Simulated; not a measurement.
**Phonons of rocksalt-structured LuN**

Level of theory: DFT, PBEsol, scalar-relativistic, no spin polarisation; plane waves to 420 eV with PAW datasets, Gaussian smearing of 0.15 eV; PAW files: the program's generated set soft_2.

```cif
data_structure
_symmetry_space_group_name_H-M 'P 1'
_symmetry_Int_Tables_number 1
_cell_length_a 3.3244
_cell_length_b 3.3244
_cell_length_c 3.3244
_cell_angle_alpha 60.000
_cell_angle_beta 60.000
_cell_angle_gamma 60.000
_cell_volume 25.98
loop_
_atom_site_label
_atom_site_type_symbol
_atom_site_fract_x
_atom_site_fract_y
_atom_site_fract_z
_atom_site_occupancy
Lu1 Lu 0.50000 0.50000 0.50000 1
N1 N 0.00000 0.00000 0.00000 1
```

The start was a prototype's sites filled with these elements; the Crystallography Open Database holds the compound in this structure.

Force constants come from finite displacements in a 3×3×3 supercell (the unit cell's 12×12×12 k-mesh, folded to it); the long-range dipole term is not included. Points in reciprocal vectors of this cell: Γ = (0.000, 0.000, 0.000), X = (0.500, 0.000, 0.500), U = (0.625, 0.250, 0.625), K = (0.375, 0.375, 0.750), L = (0.500, 0.500, 0.500), W = (0.500, 0.250, 0.750).

Problem. Is the structure dynamically stable along this path, and where does the spectrum end?

Solution. Yes: no branch is imaginary beyond numerical noise. The highest frequency is 643 cm⁻¹, at L. Points that don't fit the supercell are interpolated.

Frequencies at the named points (cm⁻¹, imaginary ones negative):
```tsv
point	ω (cm⁻¹)
Γ	0 0 0 244 244 244
X	124 124 176 336 336 489
U	124 167 168 395 466 467
K	124 167 168 395 466 467
L	110 110 235 441 441 643
W	152 157 157 435 435 466
```

Problem. What does the harmonic approximation give for the vibrational free energy, entropy and heat capacity?

Solution. Zero-point energy 53.8 meV/atom.
| T (K) | F_vib (meV/atom) | S (J/K per mole of atoms) | C_V (J/K per mole of atoms) |
| --- | --- | --- | --- |
| 100 | 51.4 | 6.7 | 10.1 |
| 200 | 39.5 | 16.1 | 17.3 |
| 300 | 18.6 | 23.9 | 20.7 |
| 400 | -9.5 | 30.1 | 22.3 |
| 500 | -43.4 | 35.2 | 23.2 |
| 600 | -82.1 | 39.4 | 23.7 |
| 700 | -124.9 | 43.1 | 24.0 |
| 800 | -171.3 | 46.3 | 24.2 |
| 900 | -220.8 | 49.2 | 24.4 |
| 1000 | -273.2 | 51.8 | 24.5 |

The highest mode, 643 cm⁻¹, is worth 930 K. At 300 K the heat capacity has reached 83 % of the classical limit 3R = 24.9 J/K per mole of atoms, since the stiffer modes are still partly frozen out.

The crystal is a metal or nearly so; low and unstable modes depend on mesh and smearing.

Run time: 9.6 min on 4 threads of Intel(R) Xeon(R) 6975P-C (Granite Rapids), with other jobs on the host, peak memory 5.9 GiB.

These numbers lack spin–orbit coupling.
